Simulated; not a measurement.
All cells: G0W0@PBE, full frequency by contour deformation, hard PAW set made for 700 eV, band sums completed; response cutoff 200 eV, empty bands to 110 eV before completion, primitive cells on a 4×4×4 mesh, no spin-orbit coupling. Band edges are those of the mesh. The build that completes the sums treats q → 0 its own way. The mesh is coarse, the sums aren't at the basis limit and many cells are compressed or hypothetical, so the values aren't those of the ambient crystals.

Order these cells by the G0W0 correction to the gap between the Kohn-Sham band edges, largest first.
A.
```
Al P
1.0
     0.00000    2.63445    2.63445
     2.63445    0.00000    2.63445
     2.63445    2.63445    0.00000
Al P
1 1
Cartesian
  0.0000 0.0000 0.0000
  1.3172 1.3172 1.3172
```
B.
```xyz
2
Lattice="0.0000 2.4816 2.4816 2.4816 0.0000 2.4816 2.4816 2.4816 0.0000" Properties=species:S:1:pos:R:3 pbc="T T T"
Na    0.0000    0.0000    0.0000
Cl    2.4816    2.4816    2.4816
```
C.
```
B As
1.0
     0.00000    2.37000    2.37000
     2.37000    0.00000    2.37000
     2.37000    2.37000    0.00000
B As
1 1
Direct
  0.00000 0.00000 0.00000
  0.25000 0.25000 0.25000
```
D.
```xyz
3
Lattice="0.0000 2.3305 2.3305 2.3305 0.0000 2.3305 2.3305 2.3305 0.0000" Properties=species:S:1:pos:R:3 pbc="T T T"
Ti    0.0000    0.0000    0.0000
O     1.1652    1.1652    1.1652
O     3.4957    3.4957    3.4957
```
E.
```yaml
crystal:
  lattice:
    - [1.35100, 0.78000, 4.56767]
    - [-1.35100, 0.78000, 4.56767]
    - [0.00000, -1.56000, 4.56767]
  atoms:
    - { symbol: Al, position: [0.00000, 0.00000, 0.00000] }
    - { symbol: Li, position: [0.50000, 0.50000, 0.50000] }
    - { symbol: O, position: [0.25000, 0.25000, 0.25000] }
    - { symbol: O, position: [0.75000, 0.75000, 0.75000] }
```

E (3.12 eV), B (3.01 eV), D (1.34 eV), A (0.91 eV), C (0.67 eV).

This ran on a trial build of the method. Model cells at fixed atoms, which needn't be the relaxed known crystals. The mesh overscreens BAs, AlP strongly, which shrinks the G0W0 correction.
